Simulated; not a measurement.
The elements of this relaxed trial crystal are hidden behind letters.

```
lattice vectors (Å)
   4.2767    0.0000    0.0000
   0.0000    4.2767    0.0000
   0.0000    0.0000    6.1194
fractional positions
X 0.5000 0.0000 0.7591
X 0.0000 0.5000 0.7591
X 0.5000 0.0000 0.2409
X 0.0000 0.5000 0.2409
Z 0.5000 0.5000 0.0000
Q 0.0000 0.0000 0.0000
Q 0.0000 0.0000 0.5000
Q 0.5000 0.5000 0.5000
```

These are results of DFT PBE, scalar-relativistic, plane waves, PAW, not measurements. Cutoff 420 eV, Γ-centred 10×10×6 mesh (8-atom cell), Gaussian smearing of 0.10 eV, no spin polarisation.

- Space group: P4/mmm (No. 123)
- Conventional cell: a = 4.277 Å, c = 6.119 Å
- Volume per atom: 13.99 Å³
- Density: 7.21 g/cm³
- Formation energy: −0.79 eV/atom
- Gap on the 10×10×6 mesh of the 8-atom cell: 0 eV (a metal)

Energies are uncorrected and count from the elements' standard states at the same level.

Task: X is a p-block element of period 3, Z is a d-block element of period 4 and Q is a d-block element of period 5. Which elements are they?

Result: X = Al, Z = Ni, Q = Pd, so the formula is Al4NiPd3. Density times volume gives a mean mass of 7.21 × 13.99/1.6605 = 60.7 u per atom, and this set has 60.7 u. Al is surrounded by 2 Ni at 2.60 Å, 6 Pd at 2.60–2.66 Å and 6 Al at 2.95–3.17 Å; Ni is surrounded by 8 Al at 2.60 Å and 6 Pd at 3.02–3.06 Å; around Pd on its first site lie 8 Al at 2.60 Å, 4 Ni at 3.02 Å and 2 Pd at 3.06 Å; 2 more sites not described. Other sets within the hints have nearly the same mass, so mass alone doesn't settle it; this one was computed.

Trial moments died out on the coarse mesh, so the last step has no spin; another magnetic start might hold. A structure relaxed within its symmetry needn't be a true minimum.

Wall times with 8 atoms in the input, where recorded: PBE single point, 60 s; PBE cell relaxation (2 runs), 3 to 3.7 min each. They ran on one thread of AMD EPYC 7571. Launch command: `dft run input.yaml --threads 1 --pin off --max-ram 2560MiB --backend cpu --events-out ev --progress --plain --runs-dir out`. The times give a sense of scale, and aren't a controlled comparison. The hosts were shared with other jobs. The program was a development build.
